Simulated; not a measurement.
Level of theory: DFT PBE, scalar-relativistic, plane waves, PAW. All cells share a 420 eV cutoff and Γ-centred k meshes spaced about 0.3 Å⁻¹ or finer (0.25 for metals, 2π included). No spin polarisation.

These are static total energies at zero pressure.

Two forms of P3C were relaxed alike.

1.

```
P C
1.0
     3.13225    1.80841    3.62886
    -3.13225    1.80841    3.62886
     0.00000   -3.61682    3.62886
P C
6 2
Direct
  0.26585 0.78842 0.26585
  0.78842 0.26585 0.26585
  0.26585 0.26585 0.78842
  0.73415 0.21158 0.73415
  0.73415 0.73415 0.21158
  0.21158 0.73415 0.73415
  0.14704 0.14704 0.14704
  0.85296 0.85296 0.85296
```

2.

```
P C
1.0
     5.30610   -3.06854    0.00000
     5.30610    3.06854    0.00000
    -1.70721    0.00000    5.61682
P C
6 2
Direct
  0.60010 0.60010 0.12363
  0.39990 0.39990 0.87637
  0.61157 0.10715 0.11252
  0.10715 0.61157 0.11252
  0.38843 0.89285 0.88748
  0.89285 0.38843 0.88748
  0.06142 0.06142 0.97839
  0.93858 0.93858 0.02161
```

Question: Which is lower in energy, and by how much?

Answer: They are level within the accuracy (2 meV/atom apart, with cell 1 the lower in these runs). Cell 1 has space group R-3m (No. 166), 15.4 Å³/atom and no gap on its mesh; cell 2 has space group C2/m (No. 12), 22.9 Å³/atom and a gap of 1.00 eV. Counting P atoms around C (those within 1.25 times the shortest such distance or 1.15 times the sum of covalent radii, 1.27 where that leaves under three), cell 1 has C 3 and cell 2 has C 2. Cell 1 holds P–P units of three or more atoms (shortest 2.30 Å); cell 2 holds P–P nets (shortest 2.20 Å) and C–C pairs (shortest 1.40 Å). Even the lower one lies +0.36 eV/atom against the reference forms of the elements (uncorrected), so neither is stable at this level. Both come from trial cells of a structure search, whose lowest cell (P2/m, 18.8 Å³/atom) lies 37 meV/atom below the lower of the two.

For metals, differences of a few meV/atom aren't resolved. Weakly bound directions are ill-defined at this level, which has no dispersion term (R-3m, C2/m), and this can change margins and order among such cells. Kohn–Sham gaps at this level usually fall short of measured ones. Trial moments fell under 0.15 μB along the way in R-3m; another start might hold them. With atoms moved at random, cell 2 came back. Cell 1 had no clear such test and can be a saddle point. Some candidate types were left out of the draw beforehand, so a known form may be missing.

Wall-clock times with 8 atoms in the input, where recorded: PBE single point (2 runs), 24 to 26 s each; PBE cell relaxation (3 runs), 41 to 90 s each. They ran on one thread of Intel Xeon Platinum 8259CL (Skylake/Cascade Lake). Launch command: `dft run input.yaml --threads 1 --pin off --max-ram 2560MiB --backend cpu --events-out ev --progress --plain --runs-dir out`. Each time covers all that its run computed. The hosts were shared, and the program was a development build.
